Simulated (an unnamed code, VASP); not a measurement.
**SiGe: VASP beside the unnamed code**

```
Si Ge
1.0
     3.92065    0.00000    0.00000
    -1.96033    3.39538    0.00000
     0.00000    0.00000   28.00000
Si Ge
1 1
Direct
  0.33333 0.66667 0.51050
  0.66667 0.33333 0.48950
```

The cell was built by a generator and needn't be a form met in nature.

Alike in both runs: functional PBE; dispersion D3(BJ); k mesh 12 × 12 × 1; occupations gaussian, width 0.1 eV; no spin polarisation.

The unnamed code relaxed the structure, and its values are those at the end. VASP's run is a single point on that final structure, the one shown.

|  | VASP | unnamed code |
| --- | --- | --- |
| version | VASP 6.6.1 | unnamed code |
| potentials or method | VASP PAW PBE potentials, release 64 (Si, Ge_d) | scalar-relativistic, plane waves, PAW |
| plane-wave cutoff (eV) | 520 | 420 |
| valence electrons in the cell | 18 | 18 |

VASP gave:

```
gap on the k mesh at the Fermi level (eV) : 0.01
least direct gap on the mesh (eV)         : 0.01
rms of the force components (eV/Å)        : 0.004
```

Q: What did the unnamed code give for the same quantities?

A: gap on the k mesh at the Fermi level (eV): 0.01; least direct gap on the mesh (eV): 0.01; rms of the force components (eV/Å): 0.000.

A hybrid or GW would open this gap; PBE tends to underestimate it.

How long it took:

|  | VASP | unnamed code |
| --- | --- | --- |
| wall time | not given | 74 s |
| run on | 1 core | 1 thread |
| processor | Intel Xeon Platinum 8259CL (Skylake/Cascade Lake) | Arm Neoverse V1 |
| launch command | `mpirun -np 1 vasp_std > vasp.out` | `dft run input.yaml --threads 1 --pin off --max-ram 3072MiB --backend cpu --events-out ev --progress --plain --runs-dir out` |

Each time is that of a single run on a host shared with other jobs, which can slow it. The unnamed code's time covers its whole relaxation, of 7 steps. The unnamed code was a development build.
